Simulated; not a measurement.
CaHfCl$_{8}$ single point

Input file of the program:

```yaml
crystal:
  lattice:
    - [6.40512, -0.073043, -0.09716]
    - [-0.085165, 7.1627, -0.141368]
    - [-2.138621, -0.088943, 6.092774]
  atoms:
    - { symbol: Hf, position: [0.488837, 0.335339, 0.251699] }
    - { symbol: Ca, position: [0.501922, 0.660207, 0.754068] }
    - { symbol: Cl, position: [0.271701, 0.6044, 0.00023] }
    - { symbol: Cl, position: [0.721713, 0.603457, 0.49046] }
    - { symbol: Cl, position: [0.725134, 0.393542, 0.994267] }
    - { symbol: Cl, position: [0.275774, 0.396747, 0.49738] }
    - { symbol: Cl, position: [0.242731, 0.140415, 0.020026] }
    - { symbol: Cl, position: [0.75778, 0.132405, 0.478818] }
    - { symbol: Cl, position: [0.765322, 0.859808, 0.978627] }
    - { symbol: Cl, position: [0.247758, 0.860075, 0.520322] }
kpoints:
  mp_grid: { grid: [3, 3, 3], shift: [0.5, 0.0, 0.0] }
magnetization:
  spin_polarized: false
scf:
  occupations: { method: fermi_dirac }
  lower_state_search: "off"
  max_iter: 200
hamiltonian:
  pseudopotentials: { kind: paw }
  xc: pbe
basis:
  ecutwfc: 420
  fft_grid_basis: typed
output:
  forces: true
  stress: true
  eigenvalues: true
  populations: true
  elf: true
  write_potential: true
  volumetric_format: npy
  dos:
    e_range: [-12, 8]
    de: 0.05
    projected: { site_lists: { Ca: [Ca], Cl: [Cl], Hf: [Hf] } }
checkpoint:
  read: saved_state
```

The saved state is an earlier solution for the same cell, perhaps on another mesh. 

Excerpt of what it printed:

```
Free energy (F): -26186.6225 eV
Harris-Foulkes:  -26186.6225 eV  (|F-HF|=4.43e-9)
Internal energy: -26186.1863 eV  (E = F + TS)
E sigma→0 (E₀):  -26186.4044 eV
Entropy (-TS):   -0.4361 eV (-43.615 meV/atom)
Fermi energy:    1.6650 eV
--- Stress (GPa, compression-positive) ---
        5.0995       2.1134       2.8948
        2.1134       6.6916       2.7094
        2.8948       2.7094       6.1205
  P = ⅓ Tr σ = 5.9705 GPa (59.705 kbar)
--- Löwdin populations: 10 sites ---
  site symbol       q [e]
     0     Hf     24.9473
     1     Ca      8.3425
     2     Cl      7.3452
     3     Cl      7.3082
     4     Cl      7.3107
     5     Cl      7.2749
     6     Cl      7.0824
     7     Cl      7.1688
     8     Cl      7.3577
     9     Cl      7.3450
  spilling = 0.0056 (of n_electrons = 92.0000)
```

Origin: a cell with a point defect, so it need not be a known compound. Caveats: many states at the Fermi level without spin polarisation, so a magnetic state may lie lower; the k mesh is coarse if the cell is a metal; atoms or cell far from equilibrium.

Timing: the run behind this (10 atoms in its input) took 21 s of wall time on 2 threads (processor not recorded). The program was a development build.
